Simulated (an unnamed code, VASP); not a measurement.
**Two plane-wave programs on Be**

POSCAR

```
Be
1.0
    2.0615590750      0.0000000000      0.0000000000
    0.0000000000      2.0615590750      0.0000000000
    0.0000000000      0.0000000000      2.0615590750
Be
1
Direct
    0.0000000000      0.0000000000      0.0000000000
```

The input INCAR.step1:

```
SYSTEM = Be
PREC = Accurate
ENCUT = 600
ISMEAR = -1
SIGMA = 0.1
LREAL = .False.
LASPH = .True.
NELM = 100
GGA = PE
ALGO = Normal
EDIFF = 1E-4
LWAVE = .True.
LCHARG = .False.
```

The input INCAR.step2:

```
SYSTEM = Be
PREC = Accurate
ENCUT = 600
EDIFF = 1E-6
ISMEAR = -1
SIGMA = 0.1
LREAL = .False.
LASPH = .True.
NELM = 100
ALGO = Normal
ISIF = 3
LWAVE = .False.
LCHARG = .False.
METAGGA = R2SCAN
LMIXTAU = .True.
IBRION = 2
NSW = 80
EDIFFG = -0.01
ISTART = 1
```

KPOINTS

```
Automatic mesh
0
Gamma
  15 15 15
  0 0 0
```

Input for the unnamed code:

```yaml
crystal:
  lattice:
    - [2.061559075, 0.0, 0.0]
    - [0.0, 2.061559075, 0.0]
    - [0.0, 0.0, 2.061559075]
  atoms:
    - { symbol: Be, position: [0.0, 0.0, 0.0] }
hamiltonian:
  xc: r2scan
  pseudopotentials:
    kind: paw
    paw:
      Be: "pseudopotentials/Be.paw"
basis:
  ecutwfc: 500
  fft_grid_basis: typed
kpoints:
  mp_grid: { grid: [15, 15, 15], shift: [0, 0, 0] }
magnetization:
  spin_polarized: false
scf:
  occupations: { method: fermi_dirac, width: 0.1 }
relax:
  max_steps: 60
  f_tol: 0.01
  cell: {}
```

The cell was built by a generator and needn't be a form met in nature.

Alike in both runs: task relaxation of cell and atoms; functional r2SCAN; k mesh 15 × 15 × 15; occupations fermi-dirac, width 0.1 eV; no spin polarisation.

|  | VASP | unnamed code |
| --- | --- | --- |
| version | VASP 6.6.1 | unnamed code |
| potentials or method | VASP PAW PBE potentials, release 64 (Be) | plane waves (500 eV) with PAW, scalar-relativistic |
| plane-wave cutoff (eV) | 600 | 500 |
| valence electrons in the cell | 2 | 2 |

The unnamed code gave:

```
relaxed volume (Å³/atom)                                     : 10.24
relaxed cell length with the largest relative difference (Å) : 2.171
energy change over the relaxation (meV/atom)                 : -63
```

Q: What did VASP give for the same quantities?

A: Relaxed volume (Å³/atom): 10.25; relaxed cell length with the largest relative difference (Å): 2.172; energy change over the relaxation (meV/atom): -64.

Caveats: the volume moved by over 15 % (VASP); the PAW data sets were made with another functional, which shifts forces and pressure a little (VASP).

Cost of the runs:

- unnamed code: 9.1 s of wall time on 1 thread of an Intel Xeon Platinum 8259CL (Skylake/Cascade Lake), started by `dft run input.yaml --threads 1 --pin off --max-ram 3584MiB --backend cpu --events-out ev --progress --plain --runs-dir out`.

Each run was timed once on a host shared with other jobs, which can slow it. The unnamed code's time covers its whole relaxation, of 6 steps. The unnamed code was a development build.
